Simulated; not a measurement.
# SnSe (element-swapped structure): how the settings move a relaxation

Question: which choices in the input matter for SnSe (element-swapped structure)?

Program: an electronic-structure code. Level of theory: reference: DFT r2SCAN, plane waves, PAW, scalar-relativistic, no spin polarisation. These are calculated values, not measurements.

2 further runs of the same task are left out: 2 that didn't finish.

## 1. The structure to begin with

Symmetry: Pnma, No. 62, orthorhombic system. The conventional cell has a = 7.511 Å, b = 4.001 Å, c = 5.808 Å, α = 90.00°, β = 90.00°, γ = 90.00°. Sn (site symmetry m) has 5 Se at 2.74 to 2.94 Å and 2 Sn at 3.03 Å as nearest neighbours. Around Se (site symmetry m) lie 5 Sn at 2.74 to 2.94 Å.

Coordinates:

```cif
data_structure
_symmetry_space_group_name_H-M 'Pnma'
_symmetry_Int_Tables_number 62
_cell_length_a 7.5112
_cell_length_b 4.0006
_cell_length_c 5.8079
_cell_angle_alpha 90.000
_cell_angle_beta 90.000
_cell_angle_gamma 90.000
_cell_volume 174.52
loop_
_atom_site_label
_atom_site_type_symbol
_atom_site_symmetry_multiplicity
_atom_site_Wyckoff_symbol
_atom_site_fract_x
_atom_site_fract_y
_atom_site_fract_z
_atom_site_occupancy
Sn1 Sn 4 c 0.07030 0.25000 0.82670 1
Se1 Se 4 c 0.17160 0.25000 0.37428 1
```

## 2. The reference run

The input, input.yaml:

```yaml
crystal:
  lattice:
    - [7.511155, 0.0, 0.0]
    - [0.0, 4.000615, 0.0]
    - [0.0, 0.0, 5.80792]
  atoms:
    - { symbol: Sn, position: [0.0703, 0.25, 0.8267] }
    - { symbol: Sn, position: [0.4297, 0.75, 0.3267] }
    - { symbol: Sn, position: [0.5703, 0.25, 0.6733] }
    - { symbol: Sn, position: [0.9297, 0.75, 0.1733] }
    - { symbol: Se, position: [0.1716, 0.25, 0.37428] }
    - { symbol: Se, position: [0.3284, 0.75, 0.87428] }
    - { symbol: Se, position: [0.6716, 0.25, 0.12572] }
    - { symbol: Se, position: [0.8284, 0.75, 0.62572] }
  symmetry: { tolerance: 0.0003 }
kpoints:
  mp_grid: { grid: [3, 5, 3], shift: [0, 0, 0] }
magnetization:
  spin_polarized: false
scf:
  occupations: { method: fermi_dirac }
hamiltonian:
  pseudopotentials: { kind: paw }
  xc: r2scan
basis:
  ecutwfc: 500
output:
  forces: true
  stress: true
  eigenvalues: true
relax:
  max_steps: 40
  cell: {}
```

Run with:

```
$ dft run input.yaml --threads 1 --pin off --max-ram 2560MiB --backend cpu --events-out ev --progress --plain --runs-dir out
```

What it wrote, shortened:

```text
Warning: RAYON_NUM_THREADS=1 ignored (pool sized by the plan → 1); use --threads N
[...]
Pseudopotentials: kind: paw
Pseudopotential: Sn, paw, valence charge 14, recommended cutoff 500 eV (meta_gga), Sn.paw
Pseudopotential: Se, paw, valence charge 16, recommended cutoff 500 eV (meta_gga), Se.paw
Functional definition: r2SCAN
[...]
Crystal: 8 atoms, lattice volume = 174.524 Å³
Basis set: ecut = 500 eV, 4425 PW (Γ), exchange–correlation on 240×120×180 points (64 copies of the dense FFT grid, shifted against one another)
Bands: 72, of which v1, the nominal top of the filled ones, is band 60 counted from 1 (59 counted from 0)
Symmetry: 8 space group operations
Space group: Pnma (ITA 62), of the structure as read, at distance tolerance 1.7e-3 Å
k-points: 12 of 45
[...]
SCF iter   1: F=—  HF=-46068.722385 eV  |F-HF|=—  |Δ(HF+E_count)|=         —  Δρ=6.30e-3  dr2=7.38e-2  dr2_τ=1.94e-2  ethr=1.77e-3  ⟨swp⟩=7.3  Hψ=3347  notcnv=0  defer=5
[...]
relax step   1: F+E_penalty+E_count = -46068.86514253 eV  Δ(F+E_penalty+E_count) = +0.000e0 eV  max|allowed force component| = 7.247e-1 eV/Å  Δτ_max = 0.0000 Å  P = +13.291 GPa  Ω = 174.524 Å³  (8 SCF iters, dr2 threshold 1.00e-7 eV, accepted)
[...]
  atom   4  Sn    -0.00178182     0.00000000    -0.00001223
  atom   5  Se     0.00223873    -0.00000000     0.00102811
  atom   6  Se    -0.00223873     0.00000000     0.00102811
  atom   7  Se     0.00223873    -0.00000000    -0.00102811
  atom   8  Se    -0.00223873     0.00000000    -0.00102811
[...]
--- Stress (GPa, compression-positive) ---
        0.002285      -0.000000      -0.000000
       -0.000000       0.007543       0.000000
       -0.000000       0.000000       0.011428
  P = ⅓ Tr σ = 0.0071 GPa (0.071 kbar)
--- Band table (eV; the first three rows and the last of 12) ---
[...]
--- Relaxed structure (10 steps of the walk, 9 accepted, 2 SCFs on fresh bases) ---
  F+E_penalty+E_count = -46070.66242724 eV   max|allowed force component| = 2.239e-3 eV/Å   (the final SCF, on the basis selected at the relaxed cell)
  cell:  # Å, volume = 223.5899 Å³
    - [8.770559120644622, 2.7439042469479484e-32, -9.887241403760026e-17]
    - [1.4752532013727008e-32, 4.104307181103844, -9.030750455170624e-33]
    - [-7.645203313435275e-17, -1.3110453313701661e-32, 6.211336670378685]
  atoms:
    - { symbol: Sn, position: [0.12097290080827357, 0.25000000000000006, 0.8250033519605314] }
    - { symbol: Sn, position: [0.37902709919172645, 0.75, 0.3250033519605315] }
    - { symbol: Sn, position: [0.6209729008082737, 0.25000000000000006, 0.6749966480394683] }
    - { symbol: Sn, position: [0.8790270991917263, 0.75, 0.1749966480394685] }
    - { symbol: Se, position: [0.16937829438061544, 0.25000000000000006, 0.38342498983850515] }
    - { symbol: Se, position: [0.3306217056193846, 0.75, 0.883424989838505] }
    - { symbol: Se, position: [0.6693782943806157, 0.25000000000000006, 0.11657501016149478] }
    - { symbol: Se, position: [0.8306217056193844, 0.75, 0.6165750101614947] }
```

It took 4.5 min on 1 thread of Intel Xeon Platinum 8259CL at 2.50GHz (Skylake/Cascade Lake), shared host; peak memory 1 GiB.

## 3. Changing settings: dr2_threshold 1.0e-06, mixing.algorithm msr1, mixing.beta 0.3, lower_state_search standard

Edit input.yaml of step 2 so:

```diff
@@ -21,2 +21,5 @@
   occupations: { method: fermi_dirac }
+  convergence: { dr2_threshold: 1.0e-06 }
+  mixing: { algorithm: msr1, beta: 0.3 }
+  lower_state_search: standard
 hamiltonian:
```

Run with:

```
$ dft run input.yaml --threads 1 --pin off --max-ram 2560MiB --backend cpu --events-out ev --progress --plain --runs-dir out
```

What it wrote, shortened:

```text
Warning: scf.convergence.dr2_threshold = 1e-6 eV is looser than this run's default, which is 1e-7 eV or tighter. The error in the forces grows as the threshold's square root, so leave the key out unless less accurate forces are enough
Warning: relax.cell: scf.convergence.dr2_threshold = 1e-6 eV is looser than the 8e-10 eV advised for a relaxation that steers and ends on the stress (1e-10 eV for each atom of the cell: 8). What an SCF threshold leaves in a stress goes as its square root, and in the free energy as the [...]
Warning: RAYON_NUM_THREADS=1 ignored (pool sized by the plan → 1); use --threads N
[...]
[... 4 set-up lines as earlier in the session ...]
[...]
Crystal: 8 atoms, lattice volume = 174.524 Å³
Basis set: ecut = 500 eV, 4425 PW (Γ), exchange–correlation on 240×120×180 points (64 copies of the dense FFT grid, shifted against one another)
Bands: 72, of which v1, the nominal top of the filled ones, is band 60 counted from 1 (59 counted from 0)
[...]
       -0.000000       0.000000       0.010778
  P = ⅓ Tr σ = 0.0058 GPa (0.058 kbar)
--- Band table (eV; the first three rows and the last of 12) ---
[...]
--- Relaxed structure (10 steps of the walk, 9 accepted, 2 SCFs on fresh bases) ---
  F+E_penalty+E_count = -46070.66242724 eV   max|allowed force component| = 1.958e-3 eV/Å   (the final SCF, on the basis selected at the relaxed cell)
  cell:  # Å, volume = 223.5967 Å³
    - [8.770517106408263, -7.506868816109562e-33, -9.885940712432442e-17]
    - [-3.998324490314211e-33, 4.104549438271708, 3.791536450644156e-33]
    - [-7.644197567824208e-17, 5.504388795828943e-33, 6.211187978413717]
  atoms:
    - { symbol: Sn, position: [0.12096380673020078, 0.24999999999999997, 0.8249777562824347] }
    - { symbol: Sn, position: [0.3790361932697992, 0.7499999999999999, 0.3249777562824348] }
    - { symbol: Sn, position: [0.6209638067302008, 0.24999999999999997, 0.6750222437175651] }
    - { symbol: Sn, position: [0.8790361932697991, 0.7499999999999999, 0.17502224371756514] }
    - { symbol: Se, position: [0.16939296546828495, 0.24999999999999997, 0.3833902186479822] }
    - { symbol: Se, position: [0.33060703453171497, 0.7499999999999999, 0.883390218647982] }
    - { symbol: Se, position: [0.6693929654682849, 0.24999999999999997, 0.11660978135201776] }
    - { symbol: Se, position: [0.8306070345317151, 0.7499999999999999, 0.6166097813520176] }
```

Run time: 4.8 min. Hardware: 1 thread of Intel Xeon Platinum 8259CL at 2.50GHz (Skylake/Cascade Lake), shared host; peak memory 1 GiB.

The changed input (convergence setting, mixing and search for lower states) leaves the energy the same to the digits printed. Cost: 83 SCF cycles against 89.

## 4. Changing settings: lower_state_search standard, ecutwfc 550 eV

Edit input.yaml of step 2 so:

```diff
@@ -21,2 +21,3 @@
   occupations: { method: fermi_dirac }
+  lower_state_search: standard
 hamiltonian:
@@ -25,3 +26,3 @@
 basis:
-  ecutwfc: 500
+  ecutwfc: "550 eV"
 output:
```

Run with:

```
$ dft run input.yaml --threads 1 --pin off --max-ram 2560MiB --backend cpu --events-out ev --progress --plain --runs-dir out
```

What it wrote, shortened:

```text
Warning: RAYON_NUM_THREADS=1 ignored (pool sized by the plan → 1); use --threads N
[...]
[... 4 set-up lines as earlier in the session ...]
[...]
Crystal: 8 atoms, lattice volume = 174.524 Å³
Basis set: ecut = 550 eV, 5121 PW (Γ), exchange–correlation on 240×128×180 points (64 copies of the dense FFT grid, shifted against one another)
Bands: 72, of which v1, the nominal top of the filled ones, is band 60 counted from 1 (59 counted from 0)
[... 2 set-up lines as earlier in the session ...]
k-points: 12 of 45
[...]
  F+E_penalty+E_count = -46070.66317102 eV   max|allowed force component| = 1.938e-3 eV/Å   (the final SCF, on the basis selected at the relaxed cell)
  cell:  # Å, volume = 223.3594 Å³
    - [8.754408187707176, -2.1873583594309933e-32, -9.80011804557301e-17]
    - [-1.0478445336648304e-32, 4.107407388271814, 2.2749218703864933e-33]
    - [-7.57783611165585e-17, 3.3026332774973655e-33, 6.211689409760347]
  atoms:
    - { symbol: Sn, position: [0.12079577975653365, 0.24999999999999997, 0.8243442279875143] }
    - { symbol: Sn, position: [0.37920422024346645, 0.75, 0.3243442279875142] }
    - { symbol: Sn, position: [0.620795779756534, 0.24999999999999997, 0.6756557720124857] }
    - { symbol: Sn, position: [0.8792042202434662, 0.75, 0.17565577201248572] }
    - { symbol: Se, position: [0.16922686740887122, 0.24999999999999997, 0.38288578733175505] }
    - { symbol: Se, position: [0.33077313259112884, 0.75, 0.882885787331755] }
    - { symbol: Se, position: [0.6692268674088713, 0.24999999999999997, 0.11711421266824487] }
    - { symbol: Se, position: [0.830773132591129, 0.75, 0.617114212668245] }
```

It took 4.8 min on 1 thread of Intel Xeon Platinum 8259CL at 2.50GHz (Skylake/Cascade Lake), shared host; peak memory 1.1 GiB.

Changing the search for lower states and cutoff moves the energy by -0.1 meV/atom, and the final volume goes from 223.59 to 223.36 Å³.

## 5. Side by side

```csv
run,ending,energy change,pressure (GPa),gap (eV),force (eV/Å),cycles,time
reference,converged,0,0.0,1.13,0.00,89,4.5 min
"1: dr2_threshold 1.0e-06, mixing.algorithm msr1, mixing.beta 0.3, lower_state_search standard",converged,0.0 meV/atom,0.0,1.13,0.00,83,4.8 min
"2: lower_state_search standard, ecutwfc 550 eV",converged,-0.1 meV/atom,0.0,1.13,0.00,85,4.8 min
```

**Reading.** Of the converged runs whose energies compare with the reference's, «lower_state_search standard, ecutwfc 550 eV» moves the energy most (-0.1 meV/atom) and «dr2_threshold 1.0e-06, mixing.algorithm msr1, mixing.beta 0.3, lower_state_search standard» least (0.0 meV/atom).
